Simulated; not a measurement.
**YC in the zincblende structure**

The computed numbers are results of PBEsol, scalar-relativistic (no spin polarisation) in a plane-wave PAW code at 420 eV, 10×10×10 k-mesh, Gaussian smearing of 0.05 eV; PAW files: the program's generated set soft_2.

```yaml
crystal:
  lattice:
    - [0.00000, 2.69526, 2.69526]
    - [2.69526, 0.00000, 2.69526]
    - [2.69526, 2.69526, 0.00000]
  atoms:
    - { symbol: Y, position: [0.00000, 0.00000, 0.00000] }
    - { symbol: C, position: [0.25000, 0.25000, 0.25000] }
```

The structure was built from a prototype; whether the compound forms in it isn't claimed.

Cell and atoms are those of this level's equilibrium.

Path: Γ–X–U | K–Γ–L–W–X, with Γ = (0.000, 0.000, 0.000), X = (-0.500, -0.500, 0.000), U = (-0.375, -0.375, 0.250), K = (-0.375, 0.000, 0.375), L = (0.000, 0.000, 0.500), W = (-0.500, -0.250, 0.250) in reciprocal vectors of the calculation's cell.

Bands as a text map, energy in eV from the Fermi level (dashes), each leg drawn with the same width:
```
  3.71 |  *                  *   *        *             
  3.43 | *                                              
  3.14 |*  *             *    ***          *            
  2.86 |                                                
  2.57 |    *                               *           
  2.29 |                *                               
  2.00 |     ***********                     *     *****
  1.71 |                                      *****     
  1.43 |                                                
  1.14 |                                                
  0.86 |                                                
  0.57 |      ******                         ***********
  0.29 |     *     *****                    *       *   
  0.00 |--------------***------------------*------**----
 -0.29 |    *           ***               *      *      
 -0.57 |   *               *        ******    ***       
 -0.86 |  *              *****    **      ****          
 -1.14 |**               *    ****        **            
 -1.43 |                  *  *   **  *****  *****       
 -1.71 |  *           ***  **      **            *      
 -2.00 |   *        **                            **    
 -2.29 |    ********                                ****
 -2.57 |                                                
 -2.86 |                                                
 -3.14 |                                                
 -3.43 |                                                
 -3.71 |                                                
 -4.00 |                                                
        Γ      X      UK       Γ       L       W       X
```

Problem. By these bands, is it a metal or an insulator, and if it has a gap, where are the band edges on this path?

Solution. A metal: bands cross the Fermi level.

With 15 valence electrons in the calculation's cell and no magnetic order, the bands, two electrons each, can't all be full or empty: band theory demands a metal. (Only strong correlation, outside this picture, could make a Mott insulator of it.)

Spin polarisation wasn't tried.

Run time: the PBEsol single point behind this (2 atoms in its input) took 5.5 s (wall time) on 4 threads (processor not recorded). The program was a development build.
